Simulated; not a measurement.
# HfSi2 (ZrSi2 type): a single-point run

Wanted: a converged single-point run for HfSi2 (ZrSi2 type), and a check of what comes out. The structure is shown as the input types it.

Program: an electronic-structure code. Level of theory: DFT PBE, scalar-relativistic, plane waves, PAW. These are calculated values, not measurements.

2 further runs of the same task are left out: 2 set aside as unsound or not needed. Runs told in other sessions of the task aren't counted.

**1. The starting structure**

The structure is orthorhombic, space group Cmcm (No. 63). The conventional cell has a = 3.696 Å, b = 14.464 Å, c = 3.644 Å, α = 90.00°, β = 90.00°, γ = 90.00°. Around Hf (site symmetry m2m) lie 10 Si at 2.69 to 2.96 Å. Around Si (site symmetry m2m) lie 2 Si at 2.42 Å and 6 Hf at 2.69 to 2.96 Å. Si (site symmetry m2m) has 4 Si at 2.60 Å and 4 Hf at 2.78 to 2.80 Å in its first shell of neighbours.

Structure file:

```
CELL_PARAMETERS angstrom
1.84791 -7.23192 0.00000
1.84791 7.23192 0.00000
0.00000 0.00000 3.64409
ATOMIC_POSITIONS crystal
Hf 0.60463 0.39537 0.25000
Hf 0.39537 0.60463 0.75000
Si 0.94513 0.05487 0.25000
Si 0.05487 0.94513 0.75000
Si 0.24990 0.75010 0.25000
Si 0.75010 0.24990 0.75000
```

**2. Running it**

The input, input.yaml:

```yaml
crystal:
  lattice:
    - [1.847908969352, -7.231917332349, 8.355392043548e-19]
    - [1.847908969352, 7.231917332349, -8.355392043548e-19]
    - [-6.075970236136e-34, -4.166343586951e-19, 3.64408662492]
  atoms:
    - { symbol: Hf, position: [0.6046296418735, 0.3953703581265, 0.25] }
    - { symbol: Hf, position: [0.3953703581265, 0.6046296418735, 0.75] }
    - { symbol: Si, position: [0.945127097324, 0.05487290267602, 0.25] }
    - { symbol: Si, position: [0.05487290267602, 0.945127097324, 0.75] }
    - { symbol: Si, position: [0.2499002070211, 0.7500997929789, 0.25] }
    - { symbol: Si, position: [0.7500997929789, 0.2499002070211, 0.75] }
basis:
  ecutwfc: 420
  ecutrho_ratio: 4
kpoints:
  mp_grid: { grid: [1, 1, 1] }
hamiltonian:
  xc: pbe
scf:
  occupations: { method: gaussian, width: 0.05 }
  max_iter: 60
output:
  forces: true
  stress: true
```

Command:

```console
> dft run input.yaml --threads 4 --pin off --max-ram 8192MiB --backend cpu --events-out ev --progress --plain --runs-dir out
```

Q: Will this input give a usable result? If not, why, and what should change?

The program finished normally. It gives a pressure of 18 GPa and a largest force of 6.4 eV/Å, which is large; a structure far from rest gives such values too, whatever the setting.

The suspect setting: kpoints.mp_grid.grid is [1, 1, 1]. The zone is sampled at a single point, which suits only large cells or molecules.

The cure: restore the k-point mesh.

Run times: of two timed runs behind this (inputs of 6 atoms), the shorter needed 0.4 s of wall time and the longer 21 s, on 4 threads of Arm Neoverse V1. For example: PBE fixed-volume relaxation, 21 s. The hosts were shared, and the program was a development build.
